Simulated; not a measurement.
Polymorphs of Al₅CrN₆

All numbers below come from an electronic-structure code, DFT PBE, scalar-relativistic, plane waves, PAW. Settings: cutoff 420 eV, Γ-centred meshes spaced at most about 0.3 Å⁻¹, and about 0.25 Å⁻¹ or finer for metals (2π included), Gaussian smearing. Spin is collinear.

Formation energies are uncorrected and refer to the elements' standard structures at the same level (N₂ as a molecule).

All energies are static (0 K, no zero-point motion). Larger cells and other orderings weren't all tried, so the list isn't exhaustive. For metals, differences of a few meV/atom aren't resolved. Kohn–Sham gaps at this level usually fall short of measured ones. The magnetic state reached may not be the lowest.

Invented guesses were relaxed alike, and ends that match in structure, energy and magnetic state were merged. ΔE counts from the first row. Coordination counts N atoms around Al and Cr (those within 1.25 times the shortest such distance or 1.15 times the sum of covalent radii, 1.27 where that leaves under three). The ends were matched against large subsets of the Crystallography Open Database and the Materials Project, so a missing match doesn't prove that a structure is unreported.

| # | reached from | type and space group | atoms | Å³/atom | coordination | ΔE (meV/atom) | gap on mesh (eV) | moments | in databases |
| --- | --- | --- | --- | --- | --- | --- | --- | --- | --- |
| 1 | Al and Cr ordered on rock salt sites | Pmmm (No. 47) | 12 | 8.6 | Al 6, Cr 6 | 0 | 0.29 | parallel, 2.3 μB | no match |
| 2 | Al and Cr ordered on rock salt sites | P-3m1 (No. 164) | 12 | 8.6 | Al 6, Cr 6 | 2 | 0.00 | parallel, 2.4 μB | no match |
| 3 | Al and Cr ordered on rock salt sites | P4/mmm (No. 123) | 12 | 8.6 | Al 6, Cr 6 | 2 | 0.00 | parallel, 2.3 μB | no match |

The first two are tied within the noise. The first: Space group Pmmm (No. 47), orthorhombic, a = 2.892 Å, b = 4.101 Å, c = 8.673 Å. Al on a site of symmetry mm2 has 6 N at 2.02–2.05 Å; Al on a second site of symmetry mm2 is surrounded by 6 N at 2.05 Å; Al on a site of symmetry mmm has 6 N at 2.04–2.05 Å; Cr has 6 N at 2.05–2.08 Å; N on a site of symmetry mmm is surrounded by 4 Al at 2.05 Å and 2 Cr at 2.05 Å; 3 more sites not described. Its energy over the elements is −1.046 eV/atom. A negative formation energy is needed for stability but isn't enough: competing phases decide. An observed structure of this formula, if there is one, may be missing.

Space group Pmmm (No. 47). a = 2.892 Å, b = 4.101 Å, c = 8.673 Å, α = 90.00°, β = 90.00°, γ = 90.00°
```
atom  site  symmetry       x       y       z
  Al    2q       mm2  0.0000  0.0000  0.1652
  Al    2t       mm2  0.5000  0.5000  0.3329
  Al    1f       mmm  0.5000  0.5000  0.0000
  Cr    1c       mmm  0.0000  0.0000  0.5000
   N    1g       mmm  0.0000  0.5000  0.5000
   N    2s       mm2  0.5000  0.0000  0.6718
   N    2r       mm2  0.0000  0.5000  0.8340
   N    1b       mmm  0.5000  0.0000  0.0000
```

The second: Space group P-3m1 (No. 164), trigonal, a = 2.893 Å, c = 14.188 Å. Around Al on a site of symmetry 3m lie 6 N at 2.03–2.04 Å; Al on a second site of symmetry 3m is surrounded by 6 N at 2.04 Å; around Cr lie 6 N at 2.08 Å; N on its first site is surrounded by 6 Al at 2.04 Å; 3 more sites not described. Counting N atoms around Al and Cr, the first and the second both have Al 6, Cr 6. Cells relaxed within their symmetry can be saddle points.

```cif
data_structure
_symmetry_space_group_name_H-M 'P-3m1'
_symmetry_Int_Tables_number 164
_cell_length_a 2.8934
_cell_length_b 2.8934
_cell_length_c 14.1882
_cell_angle_alpha 90.000
_cell_angle_beta 90.000
_cell_angle_gamma 120.000
_cell_volume 102.87
loop_
_atom_site_label
_atom_site_type_symbol
_atom_site_symmetry_multiplicity
_atom_site_Wyckoff_symbol
_atom_site_fract_x
_atom_site_fract_y
_atom_site_fract_z
_atom_site_occupancy
Al1 Al 2 d 0.33333 0.66667 0.83129 1
Al2 Al 2 d 0.66667 0.33333 0.66552 1
Al3 Al 1 b 0.00000 0.00000 0.50000 1
Cr1 Cr 1 a 0.00000 0.00000 0.00000 1
N1 N 2 c 0.00000 0.00000 0.74821 1
N2 N 2 d 0.33333 0.66667 0.58275 1
N3 N 2 d 0.33333 0.66667 0.08770 1
```

Some candidate types were left out of the draw beforehand, so a known form may be missing.
